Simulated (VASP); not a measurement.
# Vibrations of TiO2 (Anatase) at several levels of theory, part 2 of 3

How much do the zone-centre frequencies of TiO2 (Anatase) depend on the functional? The starting structure is a measured crystal structure from the Crystallography Open Database.

VASP 6.6.1.

Results so far: LDA Eg (3) 643.5 cm⁻¹.

### Step 3. Modes with LDA at the measured cell

Level of this step: LDA; plane waves and PAW (Ti_sv, O) (VASP).

The atoms were first relaxed in the fixed cell, in a run that isn't shown.

INCAR

```
SYSTEM = TiO2
PREC = Accurate
ENCUT = 520
EDIFF = 1E-08
NELM = 100
ISMEAR = 0
SIGMA = 0.03
LREAL = .FALSE.
ALGO = Normal
GGA = CA
NBANDS = 30
LASPH = .TRUE.
LORBIT = 11
LWAVE = .FALSE.
LCHARG = .FALSE.
KPAR = 8
IBRION = 6
NFREE = 2
POTIM = 0.015
NSW = 1
ISIF = 2
```

POSCAR

```
TiO2
1.0
   -3.7842000000      0.0000000000      0.0000000000
    0.0000000000      3.7842000000      0.0000000000
    1.8921000000     -1.8921000000     -4.7573000000
Ti O
2 4
Direct
    0.7500000000      0.2500000000      0.5000000000
    0.0000000000      0.0000000000      0.0000000000
    0.2075063225      0.2075063225      0.4150126450
    0.9575063225      0.4575063225      0.9150126450
    0.5424936775      0.0424936775      0.0849873550
    0.7924936775      0.7924936775      0.5849873550
```

KPOINTS

```
Automatic mesh
0
Gamma
6 6 6
0 0 0
```

PAW data sets: Ti_sv and O (LDA family, release 64).

Run with:

```sh
> mpirun -np 8 vasp_std
```

The program printed:

```text
[banner, memory and clock lines left out]
running    8 mpi-ranks, on    1 nodes
[...]
[... a notice as in an earlier step ...]

 LDA part: xc-table for (Slater(with rela. corr.)+CA(PZ))
 , standard interpolation
 POSCAR, INCAR and KPOINTS ok, starting setup
[...]
entering main loop
       N       E                     dE             d eps       ncg     rms          rms(c)
DAV:   1     0.667973848507E+03    0.66797E+03   -0.24806E+04  1800   0.186E+03
DAV:   2     0.257265899126E+02   -0.64225E+03   -0.61333E+03  2010   0.546E+02
DAV:   3    -0.708031075802E+02   -0.96530E+02   -0.94884E+02  2594   0.200E+02
DAV:   4    -0.753969603243E+02   -0.45939E+01   -0.45882E+01  2600   0.430E+01
[...]
DAV:  16    -0.588100116942E+02    0.46641E-07   -0.46040E-07  2344   0.688E-03    0.160E-03
DAV:  17    -0.588100116878E+02    0.63446E-08   -0.10980E-07  2208   0.325E-03    0.385E-04
DAV:  18    -0.588100116876E+02    0.24193E-09   -0.45609E-09   996   0.592E-04
   1 F= -.58810012E+02 E0= -.58810012E+02  d E =-.597662E-29
[... from here on, the cycles between the ionic steps are left out ...]
   2 F= -.58809595E+02 E0= -.58809595E+02  d E =-.631959E-30
   3 F= -.58809595E+02 E0= -.58809595E+02  d E =-.634578E-30
   4 F= -.58808130E+02 E0= -.58808130E+02  d E =-.527814E-29
   5 F= -.58808130E+02 E0= -.58808130E+02  d E =-.528160E-29
   6 F= -.58808409E+02 E0= -.58808409E+02  d E =-.193764E-29
   7 F= -.58808408E+02 E0= -.58808408E+02  d E =-.191900E-29
   8 F= -.58809621E+02 E0= -.58809621E+02  d E =-.118369E-28
   9 F= -.58809622E+02 E0= -.58809622E+02  d E =-.119288E-28
  10 F= -.58808552E+02 E0= -.58808552E+02  d E =-.245527E-32
  11 F= -.58808584E+02 E0= -.58808584E+02  d E =-.513490E-27
 Finite differences progress:
  Degree of freedom:   5/  5
  Displacement:        2/  2
  Total:              10/ 10
```

It took 85 s on 8 MPI ranks of Intel Xeon 6975P-C (Granite Rapids), shared host; peak memory 3.1 GiB.

Parts of OUTCAR (step 3):

```text
  Total       -2.4993021     -2.4937002     -1.9507093      0.0000000      0.0000000      0.0000000
  in kB      -58.7787880    -58.6470441    -45.8769380      0.0000000      0.0000000      0.0000000
  external PRESSURE =     -54.4342567 kB  Pullay stress =       0.0000000 kB

 POSITION                                       TOTAL-FORCE (eV/Angst)
 -----------------------------------------------------------------------------------
     -1.89210      0.00000     -2.37865        -0.000000     -0.000000     -0.032055
      0.00000      0.00000      0.00000        -0.000000     -0.000000     -0.023421
     -0.00000      0.00000     -1.98934        -0.000000      0.000000      0.187153
     -1.89210      0.00000     -4.35299         0.000000     -0.000000     -0.042376
     -1.89210     -0.00000     -0.40431        -0.000000     -0.000000     -0.033883
     -1.89210      1.89210     -2.78296        -0.000000     -0.000000     -0.055418
 -----------------------------------------------------------------------------------
    total drift:                                0.000003     -0.000001     -0.000455

  FREE ENERGIE OF THE ION-ELECTRON SYSTEM (eV)
  ---------------------------------------------------
  free  energy   TOTEN  =       -58.8085839888 eV

  energy  without entropy=      -58.8085839888  energy(sigma->0) =      -58.80858399

[... 1 part as in an earlier step ...]

[... 2 further parts left out ...]
[key lines of the parts left out:]
E-fermi :   3.2788
```

The last energy, forces and stress in OUTCAR belong to the last displaced cell, not to that of POSCAR.

With LDA at the measured cell the modes are at the top Eg (3) 611.6, B2u 541.3 cm⁻¹, at the bottom Eg (2) 176.0, Eg (1) 135.2 cm⁻¹, with 6 more of the listed ones between; the largest shift is -40.4 cm⁻¹, in Eu (2), from LDA.

### Step 4. Modes with PBEsol

PBEsol restores the gradient expansion of exchange and is tuned for the cells of solids. The cell comes from a relaxation at this level, not shown (68.09 Å³).

INCAR, as its differences from that of step 3:

```diff
@@ -9,3 +9,3 @@
 ALGO = Normal
-GGA = CA
+GGA = PS
 NBANDS = 30
```

POSCAR

```
TiO2
1.0
   -3.7735131653      0.0000000000      0.0000000000
    0.0000000000      3.7735131653      0.0000000000
    1.8867565826     -1.8867565826     -4.7815945662
Ti O
2 4
Direct
    0.7500000000      0.2500000000      0.5000000000
    0.0000000000      0.0000000000      0.0000000000
    0.2075028893      0.2075028893      0.4150057785
    0.9575028893      0.4575028893      0.9150057785
    0.5424971107      0.0424971107      0.0849942215
    0.7924971107      0.7924971107      0.5849942215
```

KPOINTS is that of step 3.

PAW data sets: Ti_sv and O (PBE family, release 64).

Run with:

```sh
> mpirun -np 8 vasp_std
```

The program printed:

```text
[banner, memory and clock lines left out]
running    8 mpi-ranks, on    1 nodes
[...]
[... a notice as in an earlier step ...]

|                                                                             |
|               ----> ADVICE to this user running VASP <----                  |
|                                                                             |
|     You enforced a specific xc type in the INCAR file but a different       |
|     [... a line on the potential file left out ...]
|     I HOPE YOU KNOW WHAT YOU ARE DOING!                                     |
|                                                                             |

 LDA part: xc-table for (Slater+PW92), standard interpolation
 POSCAR, INCAR and KPOINTS ok, starting setup
[...]
entering main loop
       N       E                     dE             d eps       ncg     rms          rms(c)
DAV:   1     0.670057242737E+03    0.67006E+03   -0.24579E+04  1800   0.185E+03
DAV:   2     0.347531829867E+02   -0.63530E+03   -0.60320E+03  1996   0.547E+02
DAV:   3    -0.676058638896E+02   -0.10236E+03   -0.99333E+02  2652   0.203E+02
DAV:   4    -0.723046752535E+02   -0.46988E+01   -0.46932E+01  2594   0.438E+01
[...]
DAV:  17    -0.562183595982E+02   -0.28896E-07   -0.43701E-07  2040   0.489E-03    0.304E-04
DAV:  18    -0.562183595865E+02    0.11721E-07   -0.12694E-08  1124   0.965E-04    0.253E-04
DAV:  19    -0.562183595767E+02    0.97380E-08   -0.36155E-09   900   0.497E-04
   1 F= -.56218360E+02 E0= -.56218360E+02  d E =-.268048E-33
[... from here on, the cycles between the ionic steps are left out ...]
   2 F= -.56217905E+02 E0= -.56217905E+02  d E =-.260925E-34
   3 F= -.56217905E+02 E0= -.56217905E+02  d E =-.262293E-34
   4 F= -.56216533E+02 E0= -.56216533E+02  d E =-.235443E-33
   5 F= -.56216533E+02 E0= -.56216533E+02  d E =-.235741E-33
   6 F= -.56216679E+02 E0= -.56216679E+02  d E =-.852445E-34
   7 F= -.56216678E+02 E0= -.56216678E+02  d E =-.844734E-34
   8 F= -.56217987E+02 E0= -.56217987E+02  d E =-.588141E-33
   9 F= -.56217988E+02 E0= -.56217988E+02  d E =-.584644E-33
  10 F= -.56216889E+02 E0= -.56216889E+02  d E =-.663929E-37
  11 F= -.56217009E+02 E0= -.56217009E+02  d E =-.299623E-31
 Finite differences progress:
  Degree of freedom:   5/  5
  Displacement:        2/  2
  Total:              10/ 10
```

The job ended after 64 s (8 MPI ranks; peak memory 3.3 GiB; 8.4 min of CPU time).

Parts of OUTCAR (step 4):

```text
  Total        0.0034126     -0.0037899     -0.2559134      0.0000000      0.0000000     -0.0000000
  in kB        0.0803037     -0.0891824     -6.0219764      0.0000000      0.0000000     -0.0000000
  external PRESSURE =      -2.0102850 kB  Pullay stress =       0.0000000 kB

 POSITION                                       TOTAL-FORCE (eV/Angst)
 -----------------------------------------------------------------------------------
     -1.88676      0.00000     -2.39080        -0.000000      0.000000     -0.030746
      0.00000      0.00000      0.00000        -0.000000      0.000000     -0.021170
     -0.00000      0.00000     -1.99939         0.000000     -0.000000      0.179949
     -1.88676      0.00000     -4.37519        -0.000000      0.000000     -0.045810
     -1.88676     -0.00000     -0.40641        -0.000000      0.000000     -0.031260
     -1.88676      1.88676     -2.79721        -0.000000      0.000000     -0.050963
 -----------------------------------------------------------------------------------
    total drift:                                0.000001     -0.000000     -0.000337

  FREE ENERGIE OF THE ION-ELECTRON SYSTEM (eV)
  ---------------------------------------------------
  free  energy   TOTEN  =       -56.2170085576 eV

  energy  without entropy=      -56.2170085576  energy(sigma->0) =      -56.21700856

[... 1 part as in an earlier step ...]

[... 2 further parts left out ...]
[key lines of the parts left out:]
E-fermi :   3.5037
```

With PBEsol the modes are at the top Eg (3) 622.0, B2u 535.1 cm⁻¹, at the bottom Eg (2) 168.4, Eg (1) 139.0 cm⁻¹, with 6 more of the listed ones between; the largest shift is -28.6 cm⁻¹, in Eu (2), from LDA.

### Step 5. Modes with PBE

PBE, the usual starting point, adds the gradient of the density. The cell comes from a relaxation at this level, not shown (70.22 Å³).

INCAR, as its differences from that of step 4:

```diff
@@ -9,3 +9,3 @@
 ALGO = Normal
-GGA = PS
+GGA = PE
 NBANDS = 30
```

POSCAR

```
TiO2
1.0
   -3.8031502288      0.0000000000      0.0000000000
    0.0000000000      3.8031502288      0.0000000000
    1.9015751144     -1.9015751144     -4.8545613841
Ti O
2 4
Direct
    0.7500000000      0.2500000000      0.5000000000
    0.0000000000      0.0000000000      0.0000000000
    0.2064972657      0.2064972657      0.4129945315
    0.9564972657      0.4564972657      0.9129945315
    0.5435027343      0.0435027343      0.0870054685
    0.7935027343      0.7935027343      0.5870054685
```

KPOINTS is that of step 4.

Run with:

```sh
> mpirun -np 8 vasp_std
```

The program printed:

```text
[banner, memory and clock lines left out]
running    8 mpi-ranks, on    1 nodes
[...]
[... a notice as in an earlier step ...]

 LDA part: xc-table for (Slater+PW92), standard interpolation
 POSCAR, INCAR and KPOINTS ok, starting setup
[...]
entering main loop
       N       E                     dE             d eps       ncg     rms          rms(c)
DAV:   1     0.675557494809E+03    0.67556E+03   -0.24781E+04  1800   0.185E+03
DAV:   2     0.391138612393E+02   -0.63644E+03   -0.60481E+03  2010   0.545E+02
DAV:   3    -0.663634542612E+02   -0.10548E+03   -0.10411E+03  2616   0.204E+02
DAV:   4    -0.711339421826E+02   -0.47705E+01   -0.47644E+01  2560   0.443E+01
[...]
DAV:  16    -0.538656678847E+02    0.84430E-07   -0.23240E-06  2328   0.152E-02    0.273E-03
DAV:  17    -0.538656677978E+02    0.86863E-07   -0.35858E-07  2308   0.527E-03    0.537E-04
DAV:  18    -0.538656678016E+02   -0.37580E-08   -0.44650E-08  1842   0.144E-03
   1 F= -.53865668E+02 E0= -.53865668E+02  d E =-.263650E-41
[... from here on, the cycles between the ionic steps are left out ...]
   2 F= -.53865332E+02 E0= -.53865332E+02  d E =-.256895E-42
   3 F= -.53865332E+02 E0= -.53865332E+02  d E =-.258625E-42
   4 F= -.53863984E+02 E0= -.53863984E+02  d E =-.227296E-41
   5 F= -.53863984E+02 E0= -.53863984E+02  d E =-.227269E-41
   6 F= -.53864143E+02 E0= -.53864143E+02  d E =-.823561E-42
   7 F= -.53864146E+02 E0= -.53864146E+02  d E =-.814313E-42
   8 F= -.53865284E+02 E0= -.53865284E+02  d E =-.663349E-41
   9 F= -.53865282E+02 E0= -.53865282E+02  d E =-.657958E-41
  10 F= -.53864350E+02 E0= -.53864350E+02  d E =-.118153E-37
  11 F= -.53864349E+02 E0= -.53864349E+02  d E =-.391376E-39
 Finite differences progress:
  Degree of freedom:   5/  5
  Displacement:        2/  2
  Total:              10/ 10
```

Run time: 65 s. Hardware: 8 MPI ranks; peak memory 3.4 GiB.

From OUTCAR (step 5):

```text
  Total        0.0010638      0.0054411     -0.2347521      0.0000000      0.0000000      0.0000000
  in kB        0.0242741      0.1241528     -5.3565250      0.0000000      0.0000000      0.0000000
  external PRESSURE =      -1.7360327 kB  Pullay stress =       0.0000000 kB

 POSITION                                       TOTAL-FORCE (eV/Angst)
 -----------------------------------------------------------------------------------
     -1.90158      0.00000     -2.42728        -0.000000      0.000000     -0.030982
      0.00000      0.00000      0.00000        -0.000000      0.000000     -0.012773
      0.00000     -0.00000     -2.01991        -0.000000      0.000000      0.172156
     -1.90158     -0.00000     -4.43219         0.000000     -0.000000     -0.041353
     -1.90158      0.00000     -0.42237         0.000000     -0.000000     -0.034557
     -1.90158      1.90158     -2.84965         0.000000     -0.000000     -0.052491
 -----------------------------------------------------------------------------------
    total drift:                               -0.000001      0.000011      0.000070

  FREE ENERGIE OF THE ION-ELECTRON SYSTEM (eV)
  ---------------------------------------------------
  free  energy   TOTEN  =       -53.8643485963 eV

  energy  without entropy=      -53.8643485963  energy(sigma->0) =      -53.86434860

[... 1 part as in an earlier step ...]

[... 2 further parts left out ...]
[key lines of the parts left out:]
E-fermi :   3.3651
```

With PBE the modes are at the top Eg (3) 601.9, B2u 519.1 cm⁻¹, at the bottom Eg (2) 174.3, Eg (1) 118.9 cm⁻¹, with 6 more of the listed ones between; the largest shift is -53.0 cm⁻¹, in Eu (2), from LDA.

### Step 6. Modes with PBEsol + D3(BJ)

D3 with Becke-Johnson damping keeps a finite attraction at short range. The cell comes from a relaxation at this level, not shown (67.04 Å³).

INCAR, as its differences from that of step 5:

```diff
@@ -9,3 +9,4 @@
 ALGO = Normal
-GGA = PE
+GGA = PS
+IVDW = 12
 NBANDS = 30
```

POSCAR

```
TiO2
1.0
   -3.7656188553      0.0000000000      0.0000000000
    0.0000000000      3.7656188553      0.0000000000
    1.8828094277     -1.8828094277     -4.7276788913
Ti O
2 4
Direct
    0.7500000000      0.2500000000      0.5000000000
    0.0000000000      0.0000000000      0.0000000000
    0.2089298131      0.2089298131      0.4178596262
    0.9589298131      0.4589298131      0.9178596262
    0.5410701869      0.0410701869      0.0821403738
    0.7910701869      0.7910701869      0.5821403738
```

KPOINTS is that of step 5.

Run with:

```sh
> mpirun -np 8 vasp_std
```

The program printed:

```text
[banner, memory and clock lines left out]
running    8 mpi-ranks, on    1 nodes
[...]
[... a notice as in an earlier step ...]

 [... a notice as in an earlier step ...]

 LDA part: xc-table for (Slater+PW92), standard interpolation
 POSCAR, INCAR and KPOINTS ok, starting setup
[...]
entering main loop
       N       E                     dE             d eps       ncg     rms          rms(c)
DAV:   1     0.674850596330E+03    0.67485E+03   -0.24706E+04  1800   0.187E+03
DAV:   2     0.378454409016E+02   -0.63701E+03   -0.60830E+03  1954   0.551E+02
DAV:   3    -0.670902634565E+02   -0.10494E+03   -0.10291E+03  2700   0.203E+02
DAV:   4    -0.721269759409E+02   -0.50367E+01   -0.50311E+01  2556   0.448E+01
[...]
DAV:  17    -0.562075267562E+02   -0.36902E-07   -0.42347E-07  2210   0.471E-03    0.334E-04
DAV:  18    -0.562075267431E+02    0.13134E-07   -0.10463E-08   990   0.884E-04    0.286E-04
DAV:  19    -0.562075267346E+02    0.84847E-08   -0.47847E-09   900   0.547E-04
   1 F= -.57402232E+02 E0= -.57402232E+02  d E =-.113072E-10
[... from here on, the cycles between the ionic steps are left out ...]
   2 F= -.57401714E+02 E0= -.57401714E+02  d E =-.518390E-38
   3 F= -.57401714E+02 E0= -.57401714E+02  d E =-.521205E-38
   4 F= -.57400330E+02 E0= -.57400330E+02  d E =-.104343E-10
   5 F= -.57400330E+02 E0= -.57400330E+02  d E =-.104458E-10
   6 F= -.57400462E+02 E0= -.57400462E+02  d E =-.190616E-37
   7 F= -.57400457E+02 E0= -.57400457E+02  d E =-.188899E-37
   8 F= -.57401864E+02 E0= -.57401864E+02  d E =-.504476E-44
   9 F= -.57401867E+02 E0= -.57401867E+02  d E =-.508442E-44
  10 F= -.57400752E+02 E0= -.57400752E+02  d E =-.116149E-40
  11 F= -.57400795E+02 E0= -.57400795E+02  d E =-.802896E-42
 Finite differences progress:
  Degree of freedom:   5/  5
  Displacement:        2/  2
  Total:              10/ 10
```

Run time: 60 s. Hardware: 8 MPI ranks; peak memory 3.4 GiB; 7.8 min of CPU time.

Parts of OUTCAR (step 6):

```text
 Edisp (eV)   -1.19474

 Edisp (eV)   -1.19467

  Total       0.01673     0.00397    -0.28889     0.00000    -0.00000     0.00000
  in kB       0.39973     0.09493    -6.90434     0.00000    -0.00000     0.00000
  external pressure =       -2.14 kB  Pullay stress =        0.00 kB

 POSITION                                       TOTAL-FORCE (eV/Angst)
 -----------------------------------------------------------------------------------
     -1.88281     -0.00000     -2.36384         0.000000     -0.000000     -0.029432
      0.00000      0.00000      0.00000         0.000000     -0.000000     -0.026330
      0.00000     -0.00000     -1.99051        -0.000000      0.000000      0.188819
     -1.88281     -0.00000     -4.33935         0.000000     -0.000000     -0.044595
     -1.88281     -0.00000     -0.38833         0.000000     -0.000000     -0.034610
     -1.88281      1.88281     -2.75217         0.000000     -0.000000     -0.053853
 -----------------------------------------------------------------------------------
    total drift:                               -0.000005      0.000010     -0.000326

  FREE ENERGIE OF THE ION-ELECTRON SYSTEM (eV)
  ---------------------------------------------------
  free  energy   TOTEN  =       -57.4007952987 eV

  energy  without entropy=      -57.4007952987  energy(sigma->0) =      -57.40079530

[... 1 part as in an earlier step ...]

[... 2 further parts left out ...]
[key lines of the parts left out:]
E-fermi :   3.7152
```

With PBEsol + D3(BJ) the modes are at the top Eg (3) 632.7, B2u 542.8 cm⁻¹, at the bottom Eg (2) 164.5, Eg (1) 147.1 cm⁻¹, with 6 more of the listed ones between; the largest shift is -11.3 cm⁻¹, in Eu (1), from LDA.

(Part 2 of 3 ends here.)

[Lines on the potential files, build, host, timing and source positions are cut from VASP's logs without a mark.]

[Logs are printed without paths, hosts, clocks, repeated set-up lines and the standing remarks that a program may print on its own settings, such as how far it seeks lower states.]

[Hosts, paths, dates, database ids (printed as entryN), source tags and the programs' standing remarks are cut or masked in the printed files.]
